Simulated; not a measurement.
Level of theory: DFT PBE, scalar-relativistic, plane waves, PAW. Cutoff 420 eV, Γ-centred meshes of about 0.25 Å⁻¹ or finer for metals and 0.3 Å⁻¹ for insulators (2π included), Gaussian smearing. No spin polarisation.

All energies are static (0 K, no zero-point motion).

Compare these two cells of MgZn2TeSe2, each relaxed at this level.

A.

```
Mg Zn Te Se
1.0
     6.38736   -3.65386    0.00000
     6.38736    3.65386    0.00000
     0.00000    0.00000    6.85853
Mg Zn Te Se
2 4 2 4
Direct
  0.80957 0.19043 0.52059
  0.19043 0.80957 0.02059
  0.16630 0.48068 0.48851
  0.51932 0.83370 0.48851
  0.83370 0.51932 0.98851
  0.48068 0.16630 0.98851
  0.18482 0.81518 0.61125
  0.81518 0.18482 0.11125
  0.48309 0.16448 0.62407
  0.83552 0.51691 0.62407
  0.16448 0.48309 0.12407
  0.51691 0.83552 0.12407
```

B.

```
Mg Zn Te Se
1.0
    -2.11654    2.11654    8.92016
     2.11654   -2.11654    8.92016
     2.11654    2.11654   -8.92016
Mg Zn Te Se
1 2 1 2
Direct
  0.00000 0.00000 0.00000
  0.66117 0.66117 0.00000
  0.33883 0.33883 0.00000
  0.25000 0.75000 0.50000
  0.58413 0.08413 0.50000
  0.91587 0.41587 0.50000
```

Question: Which would you expect to be lower, and how large is the difference?

Answer: B is lower, by 22 meV/atom. A has space group Cmc2_1 (No. 36), 26.7 Å³/atom and a gap of 1.61 eV on its mesh; B has space group I-4m2 (No. 119), 26.6 Å³/atom and a gap of 1.20 eV. Counting Se or Te atoms around Mg and Zn (for each partner element, those within 1.25 times its shortest distance or 1.15 times the sum of covalent radii, where it is the nearest in units of that sum or under 1.3), A and B both have Mg 4, Zn 4. Both come from trial cells of a structure search.

These runs have no spin–orbit coupling, which can matter for Te. Kohn–Sham gaps at this level usually fall short of measured ones. The missing spin–orbit coupling can work the other way here. With atoms moved at random, A and B came back.

Of two of the runs behind this (PBE cell relaxation; inputs of 6 to 12 atoms), the shorter took 4.3 min of wall time and the longer 5.4 min, on one thread of Arm Neoverse V2. Launch command: `dft run input.yaml --threads 1 --pin off --max-ram 2560MiB --backend cpu --events-out ev --progress --plain --runs-dir out`. The hosts were shared, so the times are rough. The program was a development build.
